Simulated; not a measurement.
Runs of the program on CuO. The structure is cubic, space group Pm-3m (No. 221). Conventional cell: a = 2.553 Å, b = 2.553 Å, c = 2.553 Å, α = 90.00°, β = 90.00°, γ = 90.00°. Cu (site symmetry m-3m) has 8 O at 2.21 Å as nearest neighbours. O (site symmetry m-3m) has 8 Cu at 2.21 Å as nearest neighbours. Measurements of this composition are mostly on another form, of space group No. 15.

| level | spin | U | fixed moment (μB) | cutoff (eV) | gap on the mesh (eV) | pressure (GPa) | moment (μB) |
| --- | --- | --- | --- | --- | --- | --- | --- |
| r2SCAN+U | collinear, ferromagnetic start | Cu d U = 7 eV | 4 | 500 | - | 141.6 | 4.00 |
| PBE+U | collinear, random start | Cu d U = 6 eV | - | 420 | none | 28.2 | 1.00 |
| r2SCAN+U | collinear, random start | Cu d U = 7 eV | - | 500 | none | 21.0 | 1.00 |
| PBE+U | collinear, ferromagnetic start | Cu d U = 6 eV | - | 420 | none | 28.2 | 1.00 |
| r2SCAN+U | collinear, ferromagnetic start | Cu d U = 4 eV | - | 500 | none | (a) | 1.00 |

Alike in all rows: task single point; potentials or basis built-in PAW; cell as given; k mesh 7 × 7 × 7; smearing gaussian 0.05 eV.

Task: Estimate the missing entries.

Result: (a) 17.4.

Caveats: the magnetic or orbital state may not be the lowest; a cell with one magnetic atom can't hold antiferromagnetic order, which such compounds often take; the pressure on the cell as given is tens of GPa (some runs); the PAW data sets come from PBE, with cores solved anew for the run's functional, which leaves a small shift of forces and pressure (some runs); the total moment is fixed, so each spin has its own Fermi level (some runs); the thresholds are loose for stress (some runs).

A gap of «none» marks a metal or a gap under the smearing width.

Wall time of the runs with 2 atoms in the input: PBE+U single point (2 runs), 2 to 2.2 s each; r2SCAN+U single point (3 runs), 3.3 to 27 s each. They ran on 2 threads of Intel Xeon Platinum 8259CL (Skylake/Cascade Lake). Launch command: `dft run input.yaml --threads 2 --pin off --max-ram 5632MiB --backend cpu --events-out ev --progress --plain --runs-dir out`. The times give a sense of scale, and aren't a controlled comparison. The hosts were shared, and the program was a development build.
